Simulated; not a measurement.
The elements of this relaxed trial crystal are hidden behind letters.

```
lattice vectors (Å)
  -2.1172    6.0630    3.0712
   2.1172   -6.0630    3.0712
   2.1172    6.0630   -3.0712
fractional positions
X 0.6770 0.0194 0.6576
X 0.3617 0.0194 0.3424
Z 0.0910 0.2360 0.8550
Z 0.3810 0.2360 0.1450
Q 0.7393 0.2393 0.5000
```

Theory: DFT PBE, scalar-relativistic, plane waves, PAW. Settings of the last relaxation (5-atom cell): 420 eV, 10×10×10 k points, Gaussian smearing of 0.01 eV, no spin polarisation.

```
Space group                                 : Imm2 (No. 44)
Conventional cell                           : a = 4.234 Å, b = 12.126 Å, c = 6.142 Å
Volume per atom                             : 31.54 Å³
Density                                     : 5.82 g/cm³
Formation energy                            : +0.101 eV/atom
Gap on the 10×10×10 mesh of the 5-atom cell : 0.24 eV
```

Energies are uncorrected and count from the elements' standard states at the same level.

Question: X is a p-block element of period 3, Z is a p-block element of period 6 and Q is a p-block element of period 4. Which elements are they?

Answer: X = Si, Z = Bi, Q = Se, so the formula is Si2Bi2Se. Density times volume gives a mean mass of 5.82 × 31.54/1.6605 = 110.5 u per atom, and this set has 110.6 u. Si has 1 Se at 2.34 Å and 3 Bi at 2.74–2.75 Å; around Bi lie 3 Si at 2.74–2.75 Å; Se has 2 Si at 2.34 Å. Other sets within the hints have nearly the same mass, so mass alone doesn't settle it; this one was computed.

Spin–orbit coupling, which can matter for Bi, is left out. Kohn–Sham gaps at this level usually fall short of measured ones. The missing spin–orbit coupling can work the other way here. A structure relaxed within its symmetry needn't be a true minimum. Small gaps are read on the mesh alone, and bands can cross between its points.

Of two of the runs behind this (PBE cell relaxation; inputs of 5 atoms), the shorter took 19 s of wall time and the longer 4.2 min, on one thread of AMD EPYC 9R45 (Zen 5). Launch command: `dft run input.yaml --threads 1 --pin off --max-ram 2560MiB --backend cpu --events-out ev --progress --plain --runs-dir out`. The hosts were shared with other jobs. The program was a development build.
